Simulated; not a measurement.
**NiF2 (CdI2 type): other levels of theory at one geometry**

An exercise on one series of results from a longer session: the logs are not shown, and one member is left open.

Program: an electronic-structure code. Level of theory: DFT at several levels, plane waves, PAW. These are calculated values, not measurements.

4 further runs of the same task are left out: 2 that didn't finish, 2 set aside as unsound or not needed. Runs told in other sessions of the task aren't counted.

## Starting point

The structure is trigonal, space group P-3m1 (No. 164). Conventional cell: a = 3.127 Å, b = 3.127 Å, c = 5.120 Å, α = 90.00°, β = 90.00°, γ = 120.00°. Ni (site symmetry -3m) is surrounded by 6 F at 2.06 Å. Around F (site symmetry 3m) lie 3 Ni at 2.06 Å.

Structure file:

```
CELL_PARAMETERS angstrom
3.12729 0.00000 0.00000
-1.56364 2.70831 0.00000
0.00000 0.00000 5.11952
ATOMIC_POSITIONS crystal
Ni 0.00000 0.00000 0.00000
F 0.33333 0.66667 0.19221
F 0.66667 0.33333 0.80779
```

This cell comes from an earlier session at PBE+U (U_eff = 6.2 eV on Ni 3d): 14.454 Å³/atom at -0.05 GPa, on a 10×10×6 mesh, gap on the mesh 5.23 eV, spin moments in the atoms' spheres Ni 1.76; F 0.08 μB.

Levels to run: PBE+U with U = 1 eV on Ni 3d; PBE+U with U = 2 eV on Ni 3d; PBE+U with U = 5 eV on Ni 3d; PBE+U+SOC with U = 6.2 eV on Ni 3d, moments along [001]; HSE06; PBE+U+SOC with U = 6.2 eV on Ni 3d, moments along [111]. Hardware: 2 threads of Arm Neoverse V2, shared host.

Set-up of the first run:

input.yaml

```yaml
crystal:
  lattice:
    - [3.1272857765, 0.0, 0.0]
    - [-1.5636428883, 2.7083089273, 0.0]
    - [0.0, 0.0, 5.119520107]
  atoms:
    - { symbol: Ni, position: [0.0, 0.0, 0.0], spin: 1.94 }
    - { symbol: F, position: [0.3333333333, 0.6666666667, 0.1922119687] }
    - { symbol: F, position: [0.6666666667, 0.3333333333, 0.8077880313] }
basis:
  ecutwfc: 420
  ecutrho_ratio: 4
kpoints:
  mp_grid: { grid: [10, 10, 6] }
hamiltonian:
  xc: pbe
  hubbard: { sites: [{ species: Ni, l: d, u_eff: 1.0 }] }
scf:
  occupations: { method: gaussian, width: 0.05 }
  lower_state_search: "off"
output:
  forces: true
  stress: true
  eigenvalues: true
  populations: true
  hubbard: { sites: [{ species: Ni, l: d }] }
  dos: { projected: true, de: 0.02 }
magnetization:
  spin_polarized: true
checkpoint:
  read: start.run
  write: ck
  compress: false
  write_wavefunctions: false
  write_every: 100000
```

start.run holds the state of a PBE+U run on this cell.

On the command line:

```bash
$ dft run input.yaml --threads 2 --pin off --max-ram 2662MiB --backend cpu --events-out ev --progress --plain --runs-dir out
```

Steps of the session up to this table: PBE+U with U = 1 eV on Ni 3d; PBE+U with U = 2 eV on Ni 3d; PBE+U with U = 5 eV on Ni 3d; Seeding on a coarse mesh: PBE+U+SOC with U = 6.2 eV on Ni 3d, moments along [001]; PBE+U+SOC with U = 6.2 eV on Ni 3d, moments along [001]; HSE06; Seeding on a coarse mesh: PBE+U+SOC with U = 6.2 eV on Ni 3d, moments along [111]; PBE+U+SOC with U = 6.2 eV on Ni 3d, moments along [111].

One of the session's tables, all rows but one given; the rest of the session is left out.

| level | gap on the mesh (eV) | pressure (GPa) | largest spin moment (μB) |
| --- | --- | --- | --- |
| PBE+U with U = 6.2 eV on Ni 3d | 5.23 | -0.1 | 1.76 |
| PBE+U with U = 1 eV on Ni 3d | ? | ? | ? |
| PBE+U with U = 2 eV on Ni 3d | 2.96 | -1.4 | 1.69 |
| PBE+U with U = 5 eV on Ni 3d | 4.66 | -0.5 | 1.74 |
| PBE+U+SOC with U = 6.2 eV on Ni 3d, moments along [001] | 5.22 | 0.0 | 1.75 |
| PBE+U+SOC with U = 6.2 eV on Ni 3d, moments along [111] | 5.23 | 0.0 | 1.75 |
| HSE06 | 6.04 | -4.4 | 1.77 |

Estimate the missing values for PBE+U with U = 1 eV on Ni 3d.

As computed: gap on the mesh (eV): 2.21; pressure (GPa): -1.7; largest spin moment (μB): 1.68. In the column «gap on the mesh (eV)» it is the lowest.

Caveats from the session: Runs that start from the base's state can stay on it, so another U may have a lower state that wasn't reached. Warnings in the runs' records: stress scf threshold loose, stability check not made, stress exchange threshold loose.

Run times: 9 timed runs behind this (inputs of 3 atoms) took 4.7 to 64 s of wall time each (median 19 s), on 2 threads of Arm Neoverse V2. For example: PBE+U single point (3 runs), 4.7 to 5.3 s each; PBE+U single point with spin-orbit coupling (2 runs), 10 to 22 s each; HSE06 single point, 41 s. This isn't a like-for-like benchmark. The machines were shared with other jobs. The program was a development build.
